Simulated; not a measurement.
Computed with DFT PBE, scalar-relativistic, plane waves, PAW. All cells share a 420 eV cutoff and Γ-centred k meshes spaced at most about 0.3 Å⁻¹ (about 0.25 or finer for metals, 2π included). No spin polarisation.

Energies over the elements count from the elements' standard structures at the same level, with no fitted energy shifts.

These are static total energies at zero pressure. Only the structures computed here compete, so a lower one can exist.

A search for Lu3Zn2Ge gave 4 distinct relaxed structures. Coordination counts Lu or Zn atoms around Ge (for each partner element, those within 1.25 times its shortest distance or 1.15 times the sum of covalent radii, where it is the nearest in units of that sum or under 1.3; the shortest distance is added where it is long for a bond). Cells relaxed within their symmetry can be saddle points.

**Question.** Which structure of Lu3Zn2Ge came out lowest?

**Answer.** The one with space group P4mm (No. 99), reached from: Zr2P3S type (P4mm). It has a = 4.500 Å, c = 6.915 Å, 23.3 Å³/atom, no gap on the mesh. Lu on a site of symmetry 2mm has 2 Zn at 2.79 Å, 2 Zn at 3.06 Å, 2 Ge at 3.16 Å, 4 Lu at 3.18 Å and 2 Lu at 3.43 Å; Lu on a site of symmetry 4mm is surrounded by 1 Zn at 2.68 Å, 4 Zn at 3.22 Å and 4 Lu at 3.43 Å; Zn on its first site is surrounded by 1 Ge at 2.62 Å and 8 Lu at 3.06–3.22 Å; around Ge lie 1 Zn at 2.62 Å, 4 Lu at 3.16 Å, 4 Zn at 3.23 Å and 4 Lu at 3.81 Å; 1 more site not described. Its energy over the elements is −0.09 eV/atom. A negative formation energy is needed for stability but isn't enough: competing phases decide. An observed structure of this formula, if there is one, may be missing.

Space group P4mm (No. 99). a = 4.500 Å, b = 4.500 Å, c = 6.915 Å, α = 90.00°, β = 90.00°, γ = 90.00°
```
atom  site  symmetry       x       y       z
  Lu    2c      2mm.  0.5000  0.0000  0.9804
  Lu    1a       4mm  0.0000  0.0000  0.3557
  Zn    1b       4mm  0.5000  0.5000  0.2809
  Zn    1a       4mm  0.0000  0.0000  0.7428
  Ge    1b       4mm  0.5000  0.5000  0.6596
```

**Question.** How much higher is the P6/mmm structure with 25.8 Å³/atom and coordination Ge 2 (reached from: random cell)?

**Answer.** 0.52 eV/atom. It has no gap on its mesh.

**Question.** How much higher is the P6/mmm structure with 26.5 Å³/atom and coordination Ge 12 from 3.9 Å (reached from: LuB2Ru3 type (P6/mmm))?

**Answer.** 0.33 eV/atom. It has no gap on its mesh.

Some types were kept out of the candidates beforehand, so the set may lack a known form.
